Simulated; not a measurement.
Theory: DFT PBE, scalar-relativistic, plane waves, PAW, and for the lanthanide a 4f-in-core norm-conserving potential. All cells share a 770 eV cutoff and Γ-centred k meshes spaced at most about 0.3 Å⁻¹ (about 0.25 or finer for metals, 2π included). No spin polarisation.

Temperature and zero-point effects are left out.

**Question.** Order these relaxed structures of Er3RuC by energy, lowest first, with the energy over the lowest of them.
1.

```
Er Ru C
1.0
     4.71027    0.00000    0.00000
     0.00000    4.71027    0.00000
     0.00000    0.00000    4.71027
Er Ru C
3 1 1
Direct
  0.00000 0.50000 0.50000
  0.50000 0.50000 0.00000
  0.50000 0.00000 0.50000
  0.00000 0.00000 0.00000
  0.50000 0.50000 0.50000
```

2.

```
Er Ru C
1.0
     5.15569    0.00000    0.00000
     0.00000    5.15569    0.00000
     0.00000    0.00000    4.67778
Er Ru C
3 1 1
Direct
  0.00000 0.50000 0.50000
  0.50000 0.00000 0.50000
  0.50000 0.50000 0.00000
  0.00000 0.00000 0.50000
  0.50000 0.50000 0.50000
```

**Answer.** 1 (0 meV/atom), 2 (477 meV/atom). Forms: cell 1 antiperovskite type, Pm-3m; cell 2 P4/mmm. Counting Er or Ru atoms around C (for each partner element, those within 1.25 times its shortest distance or 1.15 times the sum of covalent radii, where it is the nearest in units of that sum or under 1.3): cell 1 has C 6; cell 2 has C 6. Both come from invented guesses.

Cells relaxed within their symmetry can be saddle points. Some candidate types were left out of the draw beforehand, so a known form may be missing.

The lanthanide is trivalent by construction, without f bands, f moments or other valences.
